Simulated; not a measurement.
The calculation used DFT PBE, scalar-relativistic, plane waves, PAW. Settings: cutoff 420 eV, Γ-centred meshes spaced at most about 0.3 Å⁻¹, and about 0.25 Å⁻¹ or finer for metals (2π included), Gaussian smearing. No spin polarisation.

Temperature and zero-point effects are left out.

Question: Which of these relaxed structures of Ta₂Al₅ is the lowest in energy?
A.

```cif
data_structure
_symmetry_space_group_name_H-M 'C2/m'
_symmetry_Int_Tables_number 12
_cell_length_a 9.5034
_cell_length_b 3.8370
_cell_length_c 6.2819
_cell_angle_alpha 90.000
_cell_angle_beta 96.368
_cell_angle_gamma 90.000
_cell_volume 227.65
loop_
_atom_site_label
_atom_site_type_symbol
_atom_site_symmetry_multiplicity
_atom_site_Wyckoff_symbol
_atom_site_fract_x
_atom_site_fract_y
_atom_site_fract_z
_atom_site_occupancy
Ta1 Ta 4 i 0.93475 0.50000 0.28121 1
Al1 Al 4 i 0.85439 0.00000 0.57522 1
Al2 Al 4 i 0.71842 0.00000 0.14467 1
Al3 Al 2 a 0.00000 0.00000 0.00000 1
```

B.

```cif
data_structure
_symmetry_space_group_name_H-M 'P2/m'
_symmetry_Int_Tables_number 10
_cell_length_a 6.8663
_cell_length_b 2.8471
_cell_length_c 6.9273
_cell_angle_alpha 90.000
_cell_angle_beta 118.510
_cell_angle_gamma 90.000
_cell_volume 119.00
loop_
_atom_site_label
_atom_site_type_symbol
_atom_site_symmetry_multiplicity
_atom_site_Wyckoff_symbol
_atom_site_fract_x
_atom_site_fract_y
_atom_site_fract_z
_atom_site_occupancy
Ta1 Ta 2 n 0.65177 0.50000 0.23965 1
Al1 Al 2 m 0.93624 0.00000 0.64973 1
Al2 Al 2 m 0.23768 0.00000 0.06078 1
Al3 Al 1 g 0.50000 0.00000 0.50000 1
```

C.

```cif
data_structure
_symmetry_space_group_name_H-M 'C2/m'
_symmetry_Int_Tables_number 12
_cell_length_a 9.8339
_cell_length_b 5.6327
_cell_length_c 4.9254
_cell_angle_alpha 90.000
_cell_angle_beta 109.734
_cell_angle_gamma 90.000
_cell_volume 256.80
loop_
_atom_site_label
_atom_site_type_symbol
_atom_site_symmetry_multiplicity
_atom_site_Wyckoff_symbol
_atom_site_fract_x
_atom_site_fract_y
_atom_site_fract_z
_atom_site_occupancy
Ta1 Ta 4 i 0.74202 0.50000 0.97234 1
Al1 Al 2 c 0.00000 0.00000 0.50000 1
Al2 Al 4 g 0.00000 0.26047 0.00000 1
Al3 Al 4 f 0.75000 0.25000 0.50000 1
```

D.

```cif
data_structure
_symmetry_space_group_name_H-M 'Cmmm'
_symmetry_Int_Tables_number 65
_cell_length_a 7.1886
_cell_length_b 11.8028
_cell_length_c 2.8602
_cell_angle_alpha 90.000
_cell_angle_beta 90.000
_cell_angle_gamma 90.000
_cell_volume 242.67
loop_
_atom_site_label
_atom_site_type_symbol
_atom_site_symmetry_multiplicity
_atom_site_Wyckoff_symbol
_atom_site_fract_x
_atom_site_fract_y
_atom_site_fract_z
_atom_site_occupancy
Ta1 Ta 4 j 0.50000 0.78884 0.50000 1
Al1 Al 8 p 0.18592 0.88250 0.00000 1
Al2 Al 2 b 0.50000 0.00000 0.00000 1
```

E.

```cif
data_structure
_symmetry_space_group_name_H-M 'I4/mmm'
_symmetry_Int_Tables_number 139
_cell_length_a 6.8034
_cell_length_b 6.8034
_cell_length_c 5.4429
_cell_angle_alpha 90.000
_cell_angle_beta 90.000
_cell_angle_gamma 90.000
_cell_volume 251.93
loop_
_atom_site_label
_atom_site_type_symbol
_atom_site_symmetry_multiplicity
_atom_site_Wyckoff_symbol
_atom_site_fract_x
_atom_site_fract_y
_atom_site_fract_z
_atom_site_occupancy
Ta1 Ta 4 d 0.00000 0.50000 0.75000 1
Al1 Al 8 h 0.29467 0.70533 0.00000 1
Al2 Al 2 a 0.00000 0.00000 0.00000 1
```

Answer: A. The next of these, B, lies 47 meV/atom higher. Forms: A C2/m; B P2/m; D Cmmm; C C2/m; E I4/mmm. Counting all near atoms (those within 1.25 times the shortest distance at each site; a plus sign parts nearer from farther groups; a slash parts the counts of unlike sites): A has Ta 12, Al 12; B has Ta 13, Al 10; D has Ta 12, Al 10/9+1; C has Ta 11, Al 10; E has Ta 10, Al 9+2/4+8. Origin: A, C, D and E, invented; B, invented, then shaken at random and relaxed again.

These runs have no spin–orbit coupling, which can matter for Ta. Cells relaxed within their symmetry can be saddle points. Some candidate types were left out of the draw beforehand, so a known form may be missing.
